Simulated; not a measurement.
# ZrAu2: the cost of one run

Computed with an electronic-structure code (DFT PBE, scalar-relativistic, plane waves, PAW, unless a step's input says otherwise).

## Step 1: Starting point

It takes space group I4/mmm (No. 139, tetragonal). The conventional cell has a = 3.570 Å, b = 3.570 Å, c = 8.831 Å, α = 90.00°, β = 90.00°, γ = 90.00°. Zr (site symmetry 4/mmm) has 10 Au at 2.93 Å as nearest neighbours. Around Au (site symmetry 4mm) lie 5 Au at 2.91 to 2.97 Å and 5 Zr at 2.93 Å.

Structure file:

```xyz
3
Lattice="-1.7852 1.7852 4.4155 1.7852 -1.7852 4.4155 1.7852 1.7852 -4.4155" Properties=species:S:1:pos:R:3 pbc="T T T"
Zr    0.0000    0.0000    0.0000
Au    0.0000    0.0000    5.9019
Au    0.0000    0.0000    2.9291
```

This is candidate A: structure listed in a database for this formula (I4/mmm, No. 139).

(A quick probe on a coarse mesh, which set the mesh and smearing, is not shown.)

## Step 3: Full relaxation (candidate A)

input.yaml

```yaml
crystal:
  lattice:
    - [-1.78522135, 1.78522135, 4.41547012]
    - [1.78522135, -1.78522135, 4.41547012]
    - [1.78522135, 1.78522135, -4.41547012]
  atoms:
    - { symbol: Zr, position: [0.0, 0.0, 0.0] }
    - { symbol: Au, position: [0.66831812, 0.66831812, 0.0] }
    - { symbol: Au, position: [0.33168188, 0.33168188, 0.0] }
basis:
  ecutwfc: 420
kpoints:
  mp_grid: { grid: [18, 18, 18] }
hamiltonian:
  xc: pbe
scf:
  occupations: { method: gaussian, width: 0.1 }
output:
  forces: true
  stress: true
  eigenvalues: true
relax:
  adjacent_minimum: "off"
  f_tol: 0.01
  max_steps: 80
  cell: { stress_tol: 0.05 }
```

Started as:

```
> dft run input.yaml --threads 1 --pin off --max-ram 2560MiB --backend cpu --events-out ev --progress --plain --runs-dir out
```

What time and memory should one allow on 1 thread of AMD EPYC 7B13 (Zen 3), shared host?

About 2.2 min, with a peak of 0.88 GiB.
